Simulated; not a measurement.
# Energy ranking of Cs3Tl3N2 structures

Level of theory: DFT PBE, scalar-relativistic, plane waves, PAW. All cells share a 420 eV cutoff and Γ-centred k meshes spaced at most about 0.3 Å⁻¹ (about 0.25 or finer for metals, 2π included). No spin polarisation.

Energies over the elements count from the elements' standard structures at the same level (N₂ as a molecule), with no fitted energy shifts.

These are static total energies at zero pressure. Larger cells and other orderings weren't all tried, so the list isn't exhaustive. These runs have no spin–orbit coupling, which can matter for Tl.

Invented guesses were relaxed alike, and ends that match in structure were merged. ΔE counts from the first row. Coordination counts Cs or Tl atoms around N (for each partner element, those within 1.25 times its shortest distance or 1.15 times the sum of covalent radii, where it is the nearest in units of that sum or under 1.3). The ends were matched against large subsets of the Crystallography Open Database and the Materials Project, so a missing match doesn't prove that a structure is unreported.

| # | reached from | type and space group | atoms | Å³/atom | coordination | ΔE (meV/atom) | gap on mesh (eV) | in databases |
| --- | --- | --- | --- | --- | --- | --- | --- | --- |
| 1 | random cell | R-3m (No. 166) | 8 | 44.6 | N 3 | 0 | 0.00 | no match |
| 2 | Fe3Ni3Pt2 type (Pmmm) | Pmmm (No. 47) | 8 | 55.9 | N 2 | 31 | 0.00 | no match |
| 3 | Ti3In3Rh2 type (P-62m) | P-62m (No. 189) | 8 | 34.8 | N 9 | 267 | 0.00 | no match |

The lowest: Space group R-3m (No. 166), trigonal, a = 8.010 Å, c = 19.249 Å. Cs has 2 N at 3.51 Å, 4 Tl at 3.95 Å, 4 Cs at 4.00 Å and 2 N at 4.42 Å; Tl is surrounded by 4 Cs at 3.95 Å, 4 Tl at 4.00 Å and 4 N at 4.04 Å; around N lie 1 N at 1.13 Å, 3 Cs at 3.51 Å, 6 Tl at 4.04 Å and 3 Cs at 4.42 Å. Its energy over the elements is +0.20 eV/atom. A positive value: parting into the elements would lower its energy. An observed structure of this formula, if there is one, may be missing.

Space group R-3m:H (No. 166). a = 8.010 Å, b = 8.010 Å, c = 19.249 Å, α = 90.00°, β = 90.00°, γ = 120.00°
```json
{"atom": "Cs", "site": "9e", "symmetry": ".2/m", "x": "0.1667", "y": "0.3333", "z": "0.3333"}
{"atom": "Tl", "site": "9d", "symmetry": ".2/m", "x": "0.1667", "y": "0.3333", "z": "0.8333"}
{"atom": "N", "site": "6c", "symmetry": "3m", "x": "0.3333", "y": "0.6667", "z": "0.1374"}
```

The second: Space group Pmmm (No. 47), orthorhombic, a = 5.711 Å, b = 5.848 Å, c = 13.389 Å. Cs on a site of symmetry mm2 has 4 Tl at 4.08–4.12 Å and 2 Cs at 4.74 Å; Cs on a site of symmetry mmm has 4 N at 2.98 Å, 4 Tl at 4.09 Å and 4 Cs at 4.74 Å; around Tl on its first site lie 4 Cs at 4.08 Å and 4 Tl at 4.09 Å; N is surrounded by 1 N at 1.17 Å, 2 Tl at 2.91 Å and 2 Cs at 2.98 Å; 2 more sites not described. The shortest distance is 1.13 Å (N–N) in the first and 1.17 Å (N–N) in the second. The first holds N–N pairs as short as in free N₂ molecules (shortest 1.13 Å); the second holds N–N pairs (shortest 1.17 Å). Cells relaxed within their symmetry can be saddle points. Some types were kept out of the candidates beforehand, so the set may lack a known form.
